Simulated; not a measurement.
**Equation of state of niobium, diamond**

The calculation used DFT, RPBE, plane waves (420 eV) with PAW, scalar-relativistic. The PAW files were generated under PBE, with cores re-solved for the functional.

The cell is scaled uniformly from the relaxed one, with fractional coordinates and shape fixed. Energies are extrapolated to zero smearing, pressures are those at the given smearing. Magnetic state: spin not included.

```
V (Å³/atom)  E − E₀ (meV/atom)  P (GPa)
     23.394               84.2    10.00
     24.457               33.3     5.95
     25.520                6.7     2.67
     26.584                0.0    -0.02
     27.647                9.7    -2.21
     28.710               32.6    -3.99
     29.774               66.0    -5.43
```

Question: Fit a third-order Birch-Murnaghan equation.

Answer: V₀ = 26.45 Å³/atom, B₀ = 62 GPa, B₀′ = 4.1.

Time and hardware: 7 timed runs behind this (RPBE equation of state; inputs of 2 atoms) took 0.95 to 1.6 s of wall time each (median 1.1 s), on 2 threads of Intel Xeon Platinum 8488C (Sapphire Rapids). The hosts were shared with other jobs. The program was a development build.
